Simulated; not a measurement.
**An O–O split interstitial in spinel ZnAl2O4, 57 atoms, charge 0**

Wanted: geometry and frontier levels of the defect cell, compared across PBEsol and HSE06.

Method: density functional theory, PAW datasets, plane waves.

### Step 1. The starting cell

57 atoms (8 Zn, 16 Al, 33 O); a = 8.091 Å, b = 8.091 Å, c = 8.091 Å, α = 90.00°, β = 90.00°, γ = 90.00°. All atoms were shaken off their sites by about 0.02 Å along each axis. Defect site 1: (0.486, 0.486, 0.264).

Plan of the steps: (2) PBEsol relaxation at the single k point (¼, ¼, ¼), on 8 threads of Intel Xeon 6975P-C; (3) HSE06 single point at the single k point (¼, ¼, ¼), on 8 threads of Intel Xeon 6975P-C.

### Step 2. PBEsol relaxation in the fixed cell

in.yaml

```yaml
crystal:
  lattice:
    - [8.090807, 0.000000, 0.000000]
    - [0.000000, 8.090807, 0.000000]
    - [0.000000, 0.000000, 8.090807]
  atoms:
    - { symbol: Zn, position: [0.873231, 0.374325, 0.373495] }
    - { symbol: Zn, position: [0.380197, 0.872905, 0.375457] }
    - { symbol: Zn, position: [0.378128, 0.376242, 0.874456] }
    - { symbol: Zn, position: [0.125487, 0.122052, 0.124622] }
    - { symbol: Zn, position: [0.875888, 0.876467, 0.877553] }
    - { symbol: Zn, position: [0.628379, 0.626156, 0.125548] }
    - { symbol: Zn, position: [0.621073, 0.118730, 0.625265] }
    - { symbol: Zn, position: [0.125833, 0.622882, 0.622452] }
    - { symbol: Al, position: [0.500584, 0.000918, 0.998711] }
    - { symbol: Al, position: [0.745566, 0.249665, 0.997588] }
    - { symbol: Al, position: [0.751263, 0.001697, 0.249249] }
    - { symbol: Al, position: [0.999666, 0.500465, 0.996231] }
    - { symbol: Al, position: [0.250396, 0.750781, 0.004540] }
    - { symbol: Al, position: [0.002122, 0.003737, 0.496355] }
    - { symbol: Al, position: [0.499755, 0.502841, 0.499494] }
    - { symbol: Al, position: [0.250218, 0.250169, 0.497965] }
    - { symbol: Al, position: [0.249096, 0.498478, 0.249835] }
    - { symbol: Al, position: [0.499151, 0.245955, 0.251195] }
    - { symbol: Al, position: [0.747389, 0.748366, 0.500125] }
    - { symbol: Al, position: [0.249544, 0.998171, 0.749849] }
    - { symbol: Al, position: [0.746650, 0.500534, 0.749361] }
    - { symbol: Al, position: [0.999417, 0.753824, 0.251487] }
    - { symbol: Al, position: [0.998723, 0.250004, 0.748164] }
    - { symbol: Al, position: [0.501462, 0.751289, 0.752010] }
    - { symbol: O, position: [0.515384, 0.017260, 0.235727] }
    - { symbol: O, position: [0.737958, 0.236657, 0.237049] }
    - { symbol: O, position: [0.515637, 0.240713, 0.016537] }
    - { symbol: O, position: [0.735766, 0.009609, 0.011228] }
    - { symbol: O, position: [0.016669, 0.517029, 0.240979] }
    - { symbol: O, position: [0.238811, 0.733464, 0.237346] }
    - { symbol: O, position: [0.012790, 0.737608, 0.012966] }
    - { symbol: O, position: [0.237041, 0.515023, 0.012825] }
    - { symbol: O, position: [0.014084, 0.012085, 0.733828] }
    - { symbol: O, position: [0.234681, 0.233489, 0.739500] }
    - { symbol: O, position: [0.013147, 0.239261, 0.513527] }
    - { symbol: O, position: [0.233548, 0.013692, 0.514154] }
    - { symbol: O, position: [0.265571, 0.263280, 0.269048] }
    - { symbol: O, position: [0.422625, 0.421115, 0.267046] }
    - { symbol: O, position: [0.485187, 0.263722, 0.480776] }
    - { symbol: O, position: [0.262793, 0.490391, 0.487143] }
    - { symbol: O, position: [0.511710, 0.514752, 0.735880] }
    - { symbol: O, position: [0.739730, 0.737377, 0.740726] }
    - { symbol: O, position: [0.516237, 0.736707, 0.513077] }
    - { symbol: O, position: [0.733391, 0.515638, 0.517139] }
    - { symbol: O, position: [0.766784, 0.767595, 0.262072] }
    - { symbol: O, position: [0.981187, 0.989609, 0.261807] }
    - { symbol: O, position: [0.990315, 0.768794, 0.487524] }
    - { symbol: O, position: [0.763460, 0.984391, 0.480488] }
    - { symbol: O, position: [0.762071, 0.269446, 0.764964] }
    - { symbol: O, position: [0.987337, 0.485003, 0.766359] }
    - { symbol: O, position: [0.981300, 0.265873, 0.989212] }
    - { symbol: O, position: [0.762362, 0.481654, 0.987633] }
    - { symbol: O, position: [0.263802, 0.762742, 0.761056] }
    - { symbol: O, position: [0.487264, 0.987226, 0.765292] }
    - { symbol: O, position: [0.484634, 0.760910, 0.979997] }
    - { symbol: O, position: [0.265144, 0.988955, 0.983135] }
    - { symbol: O, position: [0.547295, 0.550091, 0.262828] }
  symmetry: { detect: false }
kpoints:
  mp_grid: { grid: [1, 1, 1], shift: [0.25, 0.25, 0.25] }
hamiltonian:
  xc: pbesol
scf:
  occupations: { method: fermi_dirac, width: 0.01 }
relax:
  f_tol: 0.03
  max_steps: 80
  escape_saddle: false
  adjacent_minimum: "off"
output:
  forces: true
  eigenvalues: true
  populations: true
```

The run is started by

```console
$ dft run in.yaml --threads 8 --pin off --max-ram 13300MiB --runs-dir r --events-out ev --progress --plain
```

The runs that follow: HSE06 on the final geometry.

Before running it: what results should come out? Wanted: for each run, top filled to lowest empty.

As calculated:

| level | time | top filled to lowest empty (eV) |
| --- | --- | --- |
| PBEsol, relaxation | 18 s (8 CPU threads) | 4.36 |
| HSE06 | 47 s (8 CPU threads) | 6.49 |

| quantity | value |
| --- | --- |
| relaxation | 9 recorded steps, 7.62 eV gained |
| largest shift | 0.71 Å (O38) |

**In words.** The relaxation lowers the energy by 7.62 eV; the largest shift is 0.71 Å (O38). At the same k points, PBEsol gives a spacing 2.13 eV smaller than the 6.49 eV of HSE06. In a defect cell this spacing can involve defect levels, so it need not be the gap.
